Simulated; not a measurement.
**Ga₂SnO₃: competing structures**

Computed with DFT PBE, scalar-relativistic, plane waves, PAW. Settings: cutoff 420 eV, Γ-centred meshes spaced at most about 0.3 Å⁻¹, and about 0.25 Å⁻¹ or finer for metals (2π included), Gaussian smearing. No spin polarisation.

Formation energies are uncorrected and refer to the elements' standard structures at the same level (O₂ as a molecule). The references include grey tin.

Temperature and zero-point effects are left out. Only the structures computed here compete, so a lower one can exist. Weakly bound directions are ill-defined at this level, which has no dispersion term (P-3m1, P4mm), and this can change margins and order among such cells.

Invented guesses were relaxed alike, and ends that match in structure were merged. ΔE counts from the first row. Coordination counts O atoms around Ga and Sn (those within 1.25 times the shortest such distance or 1.15 times the sum of covalent radii, 1.27 where that leaves under three; a plus sign parts nearer from farther groups; the shortest distance is added where it exceeds 1.18 times the sum of covalent radii; a slash parts the counts of unlike sites). The ends were matched against large subsets of the Crystallography Open Database and the Materials Project, so a missing match doesn't prove that a structure is unreported.

```csv
#,reached from,type and space group,atoms,Å³/atom,coordination,ΔE (meV/atom),gap on mesh (eV),in databases
1,NaFe2O3 type (P-3m1),P-3m1 (No. 164),6,17.2,"Ga 3+3, Sn 6+6 from 4.6 Å",0,0.00,no match
2,Zr3TiCu2 type (P4mm),P4mm (No. 99),6,16.4,"Ga 4 from 2.3 Å/1+4, Sn 4",369,0.00,no match
3,Zr2Al3Zn type (R-3m),R-3m (No. 166),6,14.4,"Ga 3 from 2.3 Å, Sn 6",448,0.00,no match
4,LuB2Ru3 type (P6/mmm),P6/mmm (No. 191),6,13.0,"Ga 6, Sn 12 from 3.2 Å",492,0.00,no match
5,random cell,I4/mmm (No. 139),6,17.7,"Ga 2, Sn 4 from 2.7 Å",1332,0.00,no match
```

The lowest: Space group P-3m1 (No. 164), trigonal, a = 3.048 Å, c = 12.855 Å. Ga is surrounded by 3 O at 1.91 Å and 3 O at 2.26 Å; Sn has 6 Sn at 3.05 Å; O on a site of symmetry 3m has 3 Ga at 1.91 Å; around O on a site of symmetry -3m lie 6 Ga at 2.26 Å. Its energy over the elements is −1.30 eV/atom. Whether it is stable depends on the other phases of the system, which aren't compared here. An observed structure of this formula, if there is one, may be missing.

```yaml
crystal:
  lattice:
    - [3.04826, 0.00000, 0.00000]
    - [-1.52413, 2.63987, 0.00000]
    - [0.00000, 0.00000, 12.85504]
  atoms:
    - { symbol: Ga, position: [0.33333, 0.66667, 0.10980] }
    - { symbol: Ga, position: [0.66667, 0.33333, 0.89020] }
    - { symbol: Sn, position: [0.00000, 0.00000, 0.50000] }
    - { symbol: O, position: [0.33333, 0.66667, 0.83270] }
    - { symbol: O, position: [0.66667, 0.33333, 0.16730] }
    - { symbol: O, position: [0.00000, 0.00000, 0.00000] }
```

The second: Space group P4mm (No. 99), tetragonal, a = 2.950 Å, c = 11.280 Å. Ga on its first site is surrounded by 4 O at 2.35 Å; around Ga on its second site lie 1 O at 1.85 Å and 4 O at 2.13 Å; Sn has 4 O at 2.29 Å; around O on its first site lie 4 Ga at 2.13 Å; 2 more sites not described. Counting O atoms around Ga and Sn, the first has Ga 3+3, Sn 6+6 from 4.6 Å and the second has Ga 4 from 2.3 Å/1+4, Sn 4. Cells relaxed within their symmetry can be saddle points. Some candidate types were left out of the draw beforehand, so a known form may be missing.
